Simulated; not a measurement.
**H5ClO2 — ²H nuclear quadrupole resonance**

Cell: a structure deposited in the COD, ions relaxed with PBE at fixed cell.

Space group P2_1/c (No. 14); a = 3.9910, b = 12.0550, c = 6.6980 Å, β = 100.58°.

| site | Wyckoff | site symmetry | x | y | z |
| --- | --- | --- | --- | --- | --- |
| H1 | 4e | 1 | 0.3591 | 0.1515 | 0.9019 |
| H5 | 4e | 1 | 0.2087 | 0.1030 | 0.4056 |
| H9 | 4e | 1 | 0.6832 | 0.1982 | 0.0648 |
| H13 | 4e | 1 | 0.4164 | 0.1002 | 0.1532 |
| H17 | 4e | 1 | 0.2176 | 0.9819 | 0.3069 |
| Cl | 4e | 1 | 0.0062 | 0.3285 | 0.1502 |
| O25 | 4e | 1 | 0.3100 | 0.0584 | 0.3075 |
| O29 | 4e | 1 | 0.5381 | 0.1310 | 0.0232 |

One atom of each set is listed.

Level of theory: DFT, r2SCAN, plane waves and PAW, scalar-relativistic, 500 eV cutoff, Γ-centred 6×2×4 k-points, Fermi–Dirac smearing 0.02 eV.

²H: I = 1, Q = 2.858 mb (year-2017 value). Static lattice, zero field.

Problem. At which frequencies do the ²H NQR lines lie?

Solution. For I = 1 the lines are ν± = (3/4)|C_Q|(1 ± η/3) and ν₀ = |C_Q|η/2. Sites with |C_Q| under 0.05 MHz are left out.

| site | atoms | V_zz (10²¹ V/m²) | C_Q (MHz) | η | line frequencies (MHz) |
| --- | --- | --- | --- | --- | --- |
| H1 | 4 | 2.61 | 0.180 | 0.14 | 0.0130, 0.129, 0.142 |
| H5 | 4 | 3.19 | 0.220 | 0.16 | 0.0174, 0.157, 0.174 |
| H9 | 4 | 2.74 | 0.189 | 0.14 | 0.0131, 0.135, 0.148 |
| H17 | 4 | 3.14 | 0.217 | 0.16 | 0.0171, 0.154, 0.171 |

At H1, H5, H9 and H17 V_zz points along its bond to O (within 2°) in each case.

The largest force is 0.5 eV/Å, so the atoms aren't at the calculated equilibrium and relaxing them would move these values. The lattice is static: at room temperature water may turn and average the couplings of its hydrogen.

The run took 2.1 min of wall time (2.1 min of CPU time) and 1.3 GiB at its peak, on 1 thread of Arm Neoverse V1 (aarch64; 8 cores open to the job, memory cap 3.0 GiB, no GPU), a shared host with a load of 0.6 a core.
